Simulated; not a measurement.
Level of theory: DFT PBE, scalar-relativistic, plane waves, PAW. All cells share a 420 eV cutoff and Γ-centred k meshes spaced at most about 0.3 Å⁻¹ (about 0.25 or finer for metals, 2π included). No spin polarisation.

These are static total energies at zero pressure.

Question: Order these relaxed structures of Sb2Te2O3 by energy, lowest first, with the energy over the lowest of them.
A.

```
CELL_PARAMETERS angstrom
2.90974 1.67994 8.96040
-2.90974 1.67994 8.96040
0.00000 -3.35988 8.96040
ATOMIC_POSITIONS crystal
Sb 0.29572 0.29572 0.29572
Sb 0.70428 0.70428 0.70428
Te 0.45153 0.45153 0.45153
Te 0.54847 0.54847 0.54847
O 0.50000 0.50000 0.00000
O 0.00000 0.50000 0.50000
O 0.50000 0.00000 0.50000
```

B.

```
CELL_PARAMETERS angstrom
8.32204 0.00000 0.00000
0.00000 8.97049 0.00000
0.00000 0.00000 5.77331
ATOMIC_POSITIONS crystal
Sb 0.88334 0.18064 0.61949
Sb 0.11666 0.81936 0.61949
Sb 0.88334 0.81936 0.11949
Sb 0.11666 0.18064 0.11949
Te 0.65874 0.55018 0.63695
Te 0.65874 0.44982 0.13695
Te 0.34126 0.55018 0.13695
Te 0.34126 0.44982 0.63695
O 0.94988 0.27760 0.32037
O 0.05013 0.72240 0.32037
O 0.00000 0.00000 0.49537
O 0.94988 0.72240 0.82037
O 0.05013 0.27760 0.82037
O 0.00000 0.00000 0.99537
```

C.

```
CELL_PARAMETERS angstrom
5.86064 0.00000 0.00000
-2.93032 5.07546 0.00000
0.00000 0.00000 7.61175
ATOMIC_POSITIONS crystal
Sb 0.66667 0.33333 0.15304
Sb 0.33333 0.66667 0.15304
Te 0.00000 0.00000 0.36367
Te 0.00000 0.00000 0.70545
O 0.50000 0.50000 0.01493
O 0.00000 0.50000 0.01493
O 0.50000 0.00000 0.01493
```

Answer: B (0 meV/atom), C (185 meV/atom), A (199 meV/atom). Forms: B Pcc2; C P6mm; A R-3m. Counting O atoms around Sb and Te (those within 1.25 times the shortest such distance or 1.15 times the sum of covalent radii; the shortest distance is added where it is long for a bond; a slash parts the counts of unlike sites): B has Sb 3, Te 1 from 3.1 Å; C has Sb 3, Te 6 from 3.8 Å/6 from 4.0 Å; A has Sb 3, Te 3 from 3.6 Å. B holds Te–Te chains (shortest 2.79 Å); C holds Te–Te pairs (shortest 2.60 Å); A holds Te–Te pairs (shortest 2.61 Å). All come from invented guesses.

The k mesh leaves some 4 meV/atom of noise in the energy of each metallic cell. No dispersion correction is applied, so the spacing and binding between layers, chains or molecules are poorly described (P6mm, R-3m), and this can change margins and order among such cells. These runs have no spin–orbit coupling, which can matter for Sb and Te. Cells relaxed within their symmetry can be saddle points. Some structure types and database cells were kept out of the candidates from the start, so a known form may be missing.
